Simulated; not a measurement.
**Formation energy of LaSi in the CsCl-type structure**

Method: r²SCAN, scalar-relativistic; no spin polarisation; PAW, 500 eV, 10×10×10 k-mesh, Gaussian smearing of 0.05 eV. The datasets are the program's generated set soft_2.

This is a trial structure; measured cells of the compound in the Crystallography Open Database are in space group Pnma.

Symmetry: Pm-3m, No. 221, cubic system. The conventional cell has a = 3.731 Å, b = 3.731 Å, c = 3.731 Å, α = 90.00°, β = 90.00°, γ = 90.00°. La (site symmetry m-3m) has 8 Si at 3.23 Å as nearest neighbours. Around Si (site symmetry m-3m) lie 8 La at 3.23 Å. (Neighbours are counted to 15 % beyond the shortest distance.)

The elements were computed in their standard states with the same datasets, cutoff and functional. Total energies depend on the potentials used, so only differences within one code and one set of settings carry meaning.

Energy of the relaxed cell (2 atoms, smearing extrapolated to zero): -6904.657 eV. Elements, in eV/atom: La -6264.678, Si -639.067.

What is the formation energy?

[-6904.657 − (1 × -6264.678 + 1 × -639.067)] / 2 = -0.46 eV/atom, or -44 kJ per mole of atoms.

The value is for 0 K, without zero-point energy. A negative value shows stability against the elements alone, not against other compounds or structures.

The calculation's cell holds 15 valence electrons, an odd number. Without magnetic order each band takes two, so one stays part-filled and the crystal must be a metal. (Only strong correlation, outside this picture, could make a Mott insulator of it.)

These numbers lack spin–orbit coupling. Spin polarisation wasn't tried.

Cost: the r2SCAN single point behind this (2 atoms in its input) needed 12 s of wall time on 2 threads of Arm Neoverse V2, with a peak memory of 0.48 GiB. Command: `dft run input.yaml --threads 2 --pin off --max-ram 2662MiB --backend cpu --events-out ev --progress --plain --runs-dir out`. The host was shared, and the program was a development build.
